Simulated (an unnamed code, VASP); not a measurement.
**SiC4 in VASP and in the unnamed code**

The input INCAR:

```
SYSTEM = SiC4
PREC = Accurate
ENCUT = 600
EDIFF = 1E-6
ISMEAR = 0
SIGMA = 0.1
LREAL = .FALSE.
LASPH = .TRUE.
NELM = 80
ALGO = Normal
ISIF = 3
LWAVE = .FALSE.
LCHARG = .FALSE.
GGA = PE
IBRION = 2
NSW = 90
EDIFFG = -0.04
```

Contents of KPOINTS:

```
Automatic mesh
0
G
  6 6 6
  0 0 0
```

Contents of POSCAR:

```
SiC4
1.0
   -2.5585449500      2.5585449500      2.5585449500
    2.5585449500     -2.5585449500      2.5585449500
    2.5585449500      2.5585449500     -2.5585449500
Si C
1 4
Direct
    0.0000000000      0.0000000000      0.0000000000
    0.0000000000      0.0000000000      0.5000000000
    0.5000000000      0.0000000000      0.0000000000
    0.0000000000      0.5000000000      0.0000000000
    0.5000000000      0.5000000000      0.5000000000
```

Input for the unnamed code:

```yaml
crystal:
  lattice:
    - [-2.55854495, 2.55854495, 2.55854495]
    - [2.55854495, -2.55854495, 2.55854495]
    - [2.55854495, 2.55854495, -2.55854495]
  atoms:
    - { symbol: Si, position: [0.0, 0.0, 0.0] }
    - { symbol: C, position: [0.0, 0.0, 0.5] }
    - { symbol: C, position: [0.5, 0.0, 0.0] }
    - { symbol: C, position: [0.0, 0.5, 0.0] }
    - { symbol: C, position: [0.5, 0.5, 0.5] }
basis:
  ecutwfc: 420
kpoints:
  mp_grid: { grid: [6, 6, 6] }
hamiltonian:
  xc: pbe
scf:
  occupations: { method: gaussian, width: 0.1 }
  lower_state_search: "off"
output:
  forces: true
  stress: true
  eigenvalues: true
relax:
  adjacent_minimum: "off"
  f_tol: 0.04
  max_steps: 70
  cell: { stress_tol: 0.4 }
```

Change from the starting cell: species swapped into the Hg4Pt type (Im-3m, No. 229).

Alike in both runs: task relaxation of cell and atoms; functional PBE; k mesh 6 × 6 × 6; occupations gaussian, width 0.1 eV; no spin polarisation.

|  | VASP | unnamed code |
| --- | --- | --- |
| version | VASP 6.6.1 | unnamed code |
| potentials or method | VASP PAW PBE potentials, release 64 (Si, C) | scalar-relativistic, plane waves, PAW |
| plane-wave cutoff (eV) | 600 | 420 |
| valence electrons in the cell | 20 | 20 |

The unnamed code gave:

- gap on the k mesh at the Fermi level, each at its own relaxed structure (eV): none
- relaxed volume (Å³/atom): 8.44
- relaxed cell length with the largest relative difference (Å): 3.799
- energy change over the relaxation (meV/atom): -743

**Question.** What did VASP give for the same quantities?

**Answer.** gap on the k mesh at the Fermi level, each at its own relaxed structure (eV): none; relaxed volume (Å³/atom): 8.39; relaxed cell length with the largest relative difference (Å): 3.791; energy change over the relaxation (meV/atom): -747.

A gap of «none» marks a metal or a gap that the smearing closes.

Caveats: the volume moved by over 15 % (VASP).

Cost of the runs:

- unnamed code: 11 s of wall time on 1 thread of an Arm Neoverse V1, started by `dft run input.yaml --threads 1 --pin off --max-ram 2560MiB --backend cpu --events-out ev --progress --plain --runs-dir out`.

Each time is that of a single run on a shared host, so it is rough. The unnamed code's time covers its whole relaxation, of 7 steps. The unnamed code was a development build.
